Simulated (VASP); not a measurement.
# Zn: band structure

Zn, Im-3m (no. 229), 1 atom in the cell. PBE; PAW potentials Zn (PBE set).

What the run is for: bands; Route: KPOINTS_OPT.

## Input

INCAR:
```
ALGO = Normal
EDIFF = 1E-7
ENCUT = 550
GGA = PE
GGA_COMPAT = F
ISMEAR = 2
LASPH = T
LCHARG = F
LREAL = F
LWAVE = F
NBANDS = 30
NELM = 120
PREC = Accurate
SIGMA = 0.05
```

KPOINTS:
```
Automatic mesh
0
Gamma
  19 19 19
  0 0 0
```

KPOINTS_OPT:
```
path GHNGPH,PN
12
line-mode
reciprocal
 0.0000000000  0.0000000000  0.0000000000  G
 0.5000000000 -0.5000000000  0.5000000000  H

 0.5000000000 -0.5000000000  0.5000000000  H
 0.0000000000  0.0000000000  0.5000000000  N

 0.0000000000  0.0000000000  0.5000000000  N
 0.0000000000  0.0000000000  0.0000000000  G

 0.0000000000  0.0000000000  0.0000000000  G
 0.2500000000  0.2500000000  0.2500000000  P

 0.2500000000  0.2500000000  0.2500000000  P
 0.5000000000 -0.5000000000  0.5000000000  H

 0.2500000000  0.2500000000  0.2500000000  P
 0.0000000000  0.0000000000  0.5000000000  N
```

POSCAR:
```
Zn
1.0
   -1.5690370000      1.5690370000      1.5690370000
    1.5690370000     -1.5690370000      1.5690370000
    1.5690370000      1.5690370000     -1.5690370000
Zn
1
Direct
    0.0000000000      0.0000000000      0.0000000000
```

Commands:
```
cat potpaw_PBE.64/Zn/POTCAR > POTCAR
mpirun -np 1 vasp_std > vasp.out
```

## Result

- Smallest gap over path and mesh (eV): 0.000
- Fermi level (eV): 3.209

VASP 6.6.1 took 31 s on 1 core (Intel Xeon 6975P-C (Granite Rapids)), a shared host.
